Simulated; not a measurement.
# MgZn₃Se₃S polymorphs, one row open

Theory: DFT PBE, scalar-relativistic, plane waves, PAW. All cells share a 420 eV cutoff and Γ-centred k meshes spaced at most about 0.3 Å⁻¹ (2π included). No spin polarisation.

Temperature and zero-point effects are left out. Rows are sorted by volume; energies count from the lowest form computed. Coordination counts S or Se atoms around Mg and Zn (for each partner element, those within 1.25 times its shortest distance or 1.15 times the sum of covalent radii, where it is the nearest in units of that sum or under 1.3).

```csv
row,form,source,atoms,coordination,V (Å³/atom),gap on mesh (eV),ΔE (meV/atom)
1,Pmm2,invented,8,"Mg 4, Zn 4",23.5,1.51,11
2,R3m,invented,8,"Mg 4, Zn 4",23.5,1.56,21
3,Pmn2_1,invented,16,"Mg 4, Zn 4",23.5,1.66,?
4,Pmn2_1,invented,16,"Mg 4, Zn 4",23.5,1.68,17
5,P3m1,invented,8,"Mg 4, Zn 4",23.5,1.50,0
```

The cell of row 3:

```
Mg Zn Se S
1.0
     8.08726    0.00000    0.00000
     0.00000    6.99112    0.00000
     0.00000    0.00000    6.64209
Mg Zn Se S
2 6 6 2
Direct
  0.50000 0.16837 0.51556
  0.00000 0.83163 0.01556
  0.75797 0.66962 0.49557
  0.24203 0.66962 0.49557
  0.00000 0.15835 0.49635
  0.25797 0.33038 0.99557
  0.74203 0.33038 0.99557
  0.50000 0.84165 0.99635
  0.50000 0.82583 0.37040
  0.75681 0.33583 0.36949
  0.24319 0.33583 0.36949
  0.00000 0.17416 0.87040
  0.74319 0.66417 0.86949
  0.25681 0.66417 0.86949
  0.00000 0.83461 0.38757
  0.50000 0.16539 0.88757
```

Question: How far above the lowest form does the open row lie?

Answer: 20 meV/atom, which puts it level, within the accuracy, with row 4 and level, within the accuracy, with row 2. Counting S or Se atoms around Mg and Zn, row 3 and the lowest form (row 5) both have Mg 4, Zn 4.

An observed structure of this formula, if there is one, may be missing.

Kohn–Sham gaps at this level usually fall short of measured ones. Cells relaxed within their symmetry can be saddle points. Some candidate types were left out of the draw beforehand, so a known form may be missing.
